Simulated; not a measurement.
Theory: DFT PBE, scalar-relativistic, plane waves, PAW. Each cell gets a short relaxation within its symmetry: 420 eV, a coarse mesh through Γ, smearing of 0.2 eV, at most 16 steps to 0.08 eV/Å and 0.8 GPa. No spin polarisation. Energies are free energies per atom, good to about 0.1 eV/atom between metallic cells, end volumes are rough, and groups of ends are read at 0.1 Å.

Two trial cells of Na2In2Sn3, not yet relaxed:

A.

```yaml
crystal:
  lattice:
    - [4.86269, 0.00000, 0.00000]
    - [0.00000, 4.86269, 0.00000]
    - [0.00000, 0.00000, 9.09970]
  atoms:
    - { symbol: Na, position: [0.00000, 0.50000, 0.00000] }
    - { symbol: Na, position: [0.50000, 0.00000, 0.00000] }
    - { symbol: In, position: [0.00000, 0.00000, 0.33054] }
    - { symbol: In, position: [0.00000, 0.00000, 0.66946] }
    - { symbol: Sn, position: [0.00000, 0.50000, 0.50000] }
    - { symbol: Sn, position: [0.50000, 0.00000, 0.50000] }
    - { symbol: Sn, position: [0.50000, 0.50000, 0.00000] }
```

B.

```yaml
crystal:
  lattice:
    - [4.88348, 0.00000, 0.00000]
    - [-2.44174, 4.22922, 0.00000]
    - [0.00000, 0.00000, 8.52814]
  atoms:
    - { symbol: Na, position: [0.00000, 0.00000, 0.29452] }
    - { symbol: Na, position: [0.00000, 0.00000, 0.75650] }
    - { symbol: In, position: [0.33333, 0.66667, 0.27136] }
    - { symbol: In, position: [0.66667, 0.33333, 0.27136] }
    - { symbol: Sn, position: [0.50000, 0.00000, 0.50237] }
    - { symbol: Sn, position: [0.00000, 0.50000, 0.50237] }
    - { symbol: Sn, position: [0.50000, 0.50000, 0.50237] }
```

Task: Compare their energies before and after the relaxation.

Result: As given, A is lower by 1.78 eV/atom. Relaxed, B is lower by 0.22 eV/atom, so the order turns round. A goes from P4/mmm at 30.7 Å³/atom to P4/mmm at 30.8 Å³/atom and gains 0.58 eV/atom. B goes from P6mm at 25.2 Å³/atom to P6mm at 30.6 Å³/atom and gains 2.58 eV/atom. The closest pair in A goes from Na–Sn at 2.43 Å to Na–Sn at 2.95 Å. The closest pair in B goes from In–Sn at 2.42 Å to Sn–Sn at 2.98 Å. At the end: counting all near atoms (those within 1.25 times the shortest distance at each site; a plus sign parts nearer from farther groups; a slash parts the counts of unlike sites), A has Na 8, In 10, Sn 4/6 and B has Na 14/8+6, In 12, Sn 4+6.

Run times: of two of the runs behind this (PBE cell relaxation; inputs of 7 atoms), the shorter took 94 s of wall time and the longer 2 min, on one thread of Arm Neoverse V1. Launch command: `dft run input.yaml --threads 1 --pin off --max-ram 2560MiB --backend cpu --events-out ev --progress --plain --runs-dir out`. The hosts were shared, and the program was a development build.
